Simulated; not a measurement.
Polymorphs of Al5GaSb6

Computed with an electronic-structure code, DFT PBE, scalar-relativistic, plane waves, PAW. Settings: cutoff 420 eV, Γ-centred meshes spaced at most about 0.3 Å⁻¹ (2π included), Gaussian smearing. No spin polarisation.

Energies over the elements count from the elements' standard structures at the same level, with no fitted energy shifts.

These are static total energies at zero pressure. Larger cells and other orderings weren't all tried, so the list isn't exhaustive. These runs have no spin–orbit coupling, which can matter for Sb. Kohn–Sham gaps at this level usually fall short of measured ones. The missing spin–orbit coupling can work the other way here.

Invented guesses were relaxed alike, and ends that match in structure were merged. ΔE counts from the first row. Coordination counts Sb atoms around Al and Ga (those within 1.25 times the shortest such distance or 1.15 times the sum of covalent radii). The ends were matched against large subsets of the Crystallography Open Database and the Materials Project, so a missing match doesn't prove that a structure is unreported.

| # | reached from | type and space group | atoms | Å³/atom | coordination | ΔE (meV/atom) | gap on mesh (eV) | in databases |
| --- | --- | --- | --- | --- | --- | --- | --- | --- |
| 1 | Al and Ga ordered on zinc blende sites | P3m1 (No. 156) | 12 | 30.1 | Al 4, Ga 4 | 0 | 0.59 | no match |
| 2 | Al and Ga ordered on zinc blende sites | P-4m2 (No. 115) | 12 | 30.1 | Al 4, Ga 4 | 3 | 0.86 | no match |
| 3 | Al and Ga ordered on wurtzite sites | P3m1 (No. 156) | 12 | 30.1 | Al 4, Ga 4 | 8 | 0.48 | no match |

The lowest: Space group P3m1 (No. 156), trigonal, a = 4.401 Å, c = 21.557 Å. Al on its first site is surrounded by 4 Sb at 2.70 Å; Al on its second site is surrounded by 4 Sb at 2.70 Å; Al on its third site is surrounded by 4 Sb at 2.69–2.70 Å; Ga has 4 Sb at 2.69 Å; around Sb on its first site lie 4 Al at 2.70 Å; 7 more sites not described. Its energy over the elements is −0.171 eV/atom. Whether it is stable depends on the other phases of the system, which aren't compared here. An observed structure of this formula, if there is one, may be missing.

```xyz
12
Lattice="4.4008 0.0000 0.0000 -2.2004 3.8112 0.0000 0.0000 0.0000 21.5572" Properties=species:S:1:pos:R:3 pbc="T T T"
Al    0.0000    0.0000    0.0003
Al    2.2004    1.2704    3.5953
Al    0.0000    2.5408    7.1933
Al    2.2004    1.2704   14.3677
Al    0.0000    2.5408   17.9627
Ga    0.0000    0.0000   10.7760
Sb    2.2004    1.2704    0.8990
Sb    0.0000    2.5408    4.4946
Sb    0.0000    0.0000    8.0861
Sb    2.2004    1.2704   11.6729
Sb    0.0000    2.5408   15.2659
Sb    0.0000    0.0000   18.8613
```

The second: Space group P-4m2 (No. 115), tetragonal, a = 4.406 Å, c = 18.626 Å. Around Al on a site of symmetry 2mm lie 4 Sb at 2.70 Å; around Al on a second site of symmetry 2mm lie 4 Sb at 2.69–2.70 Å; around Ga lie 4 Sb at 2.69 Å; Sb on its first site is surrounded by 4 Al at 2.70 Å; 3 more sites not described. Counting Sb atoms around Al and Ga, the first and the second both have Al 4, Ga 4. Cells relaxed within their symmetry can be saddle points. Some structure types and database cells were kept out of the candidates from the start, so a known form may be missing.

All three structures keep the tetrahedral, polar covalent network expected of a III–V antimonide, and they differ little in energy. Al and Ga are nearly the same size, because the poorly shielding filled 3d shell of Ga offsets the usual growth down the group. Exchanging them therefore costs little strain, as the almost equal Al–Sb and Ga–Sb distances show. Both zinc blende arrangements lie below the wurtzite one, in line with the weak ionicity of antimonides, which favours staggered bonds over wurtzite's partly eclipsed ones.

The gap responds much more strongly than the energy: the two zinc blende orderings lie only 3 meV/atom apart, yet their gaps are 0.59 and 0.86 eV. Different folding and mixing of the conduction valleys, with Ga s character drawing the lower edge down, is a probable cause, though uneven sampling of the band edges may contribute. The small energy spread suggests that configurational entropy would favour a disordered zinc blende alloy at growth temperatures over the lowest ordered arrangement.
